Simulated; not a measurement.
## Fe, hcp: geometry optimisation

Theory: DFT, LDA (PW92), plane waves (420 eV) with PAW, scalar-relativistic. The PAW files were generated under PBE, with cores re-solved for the functional.

k-point mesh 14×14×8, Fermi-Dirac smearing 0.05 eV, starting moments 2.50 ×2 μB. Cell and atoms relax.

Starting structure:

```yaml
crystal:
  lattice:
    - [2.55376, 0.00000, 0.00000]
    - [-1.27688, 2.21162, 0.00000]
    - [0.00000, 0.00000, 4.17029]
  atoms:
    - { symbol: Fe, position: [0.33333, 0.66667, 0.25000] }
    - { symbol: Fe, position: [0.66667, 0.33333, 0.75000] }
```

Task: What cell does the relaxation end in?

Result: P6_3/mmc with a = 2.408 Å, c = 3.802 Å (c/a = 1.578); 9.55 Å³ per atom against 11.78 at the start (-18.9 %).

Task: How much energy does the relaxation gain?

Result: 393.2 meV per atom.

Task: Which magnetic state does it end in?

Result: non-magnetic.

Timing: the run behind this (2 atoms in its input) took 67 s of wall time on 2 threads of Intel Xeon Platinum 8259CL (Skylake/Cascade Lake). The host was shared, and the program was a development build.
